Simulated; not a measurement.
**Is this YMgF₃ structure a true minimum?**

The cell was found from a structure generator's guess, not taken from experiment.

Level of theory: DFT PBE, scalar-relativistic, plane waves, PAW. Settings: cutoff 420 eV, Γ-centred mesh 10×10×6 on the computed 5-atom cell, Gaussian smearing of 0.10 eV; no spin polarisation.

The cell below (5 atoms, space group Pm (No. 6)) is relaxed within its symmetry.

```xyz
5
Lattice="4.2061 0.0000 -0.0475 0.0000 3.7251 0.0000 -2.0578 0.0000 5.8868" Properties=species:S:1:pos:R:3 pbc="T T T"
Y     3.5244    0.0000    0.2195
Mg   -0.8733    1.8625    3.6392
F     1.4154    0.0000    0.8930
F    -0.5395    1.8625    1.6223
F     0.7270    1.8625    5.0020
```

For the test a repeat of it with 10 atoms (edges 4.21, 6.22, 7.45 Å) was strained at random (σ = 1.5 % a component), the atoms were moved at random (σ = 0.15 Å), and all was relaxed again on a coarse 6×4×4 mesh (in the run’s order of axes) with 0.20 eV smearing, with no symmetry imposed.

Task: What happens?

Result: It returns, within 1 meV/atom of the unmoved cell on that mesh and with the same symmetry when read at 0.1 Å. So it is stable against the distortions that fit this cell and that this random move excites. Modes that don't fit the cell aren't tested.

Wall-clock times, where recorded: PBE single point (10 atoms), 21 s; PBE cell relaxation (2 runs, 5 to 10 atoms), 5.3 to 6 min each. They ran on one thread of AMD EPYC 7B13 (Zen 3). The times give a sense of scale, and aren't a controlled comparison. The hosts were shared, so the times are rough. The program was a development build.
